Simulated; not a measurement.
Computed with an electronic-structure code (plane waves, PAW, 420 eV cutoff): PBEsol, scalar-relativistic, no spin polarisation, Γ-centred 10×10×6 mesh, 0.05 eV Gaussian smearing; PAW files: the program's generated set soft_2.

A crystal of composition XAs2, relaxed at this level of theory, gives this pattern between 10° and 80°.

Cu Kα1 powder pattern (kinematic, no thermal factors).
```csv
2θ (°),relative intensity
17.30,33
29.85,16
34.71,100
46.67,51
52.99,29
53.66,7
56.17,10
62.02,2
62.62,9
64.92,17
65.11,1
73.25,14
73.99,2
78.78,14
```

Task: Which lattice and cell does the pattern come from?

Result: Trigonal, space group P-3m1 (No. 164), a = 3.453 Å, b = 3.453 Å, c = 5.120 Å, α = 90.00°, β = 90.00°, γ = 120.00°. The line positions fix the lattice at most, not the space group, and lines under 1 % of the strongest aren't listed; this is the group of the computed cell.

The calculation on XAs2, where X is one element, gave:

```
Band gap                                              : zero (metallic)
Density of states at the Fermi level                  : 0.56 states/(eV·atom)
Formation energy from the elements (0 K, uncorrected) : -0.04 eV/atom
Bulk modulus (Birch–Murnaghan)                        : 100 GPa
```

Sites: X on 1a, As on 2d.

Task: Which element is X?
A. Os
B. Pt
C. Ir
D. Re

Result: C. X is Ir, so the compound is IrAs2.

The start was a prototype's sites filled with these elements. The Crystallography Open Database lists the compound in space group P21/c, so this is a trial structure.

Scalar-relativistic only: spin–orbit splittings of the heavy atoms' levels are missing. The cell is a metal with an odd number of electrons, and spin polarisation wasn't tried.

Wall time of the runs with 3 atoms in the input, where recorded: PBEsol single point, 7.8 s; PBEsol fixed-volume relaxation (4 runs), 9.3 to 11 s each. They ran on 4 threads (processor not recorded). The times give a sense of scale, and aren't a controlled comparison. The program was a development build.
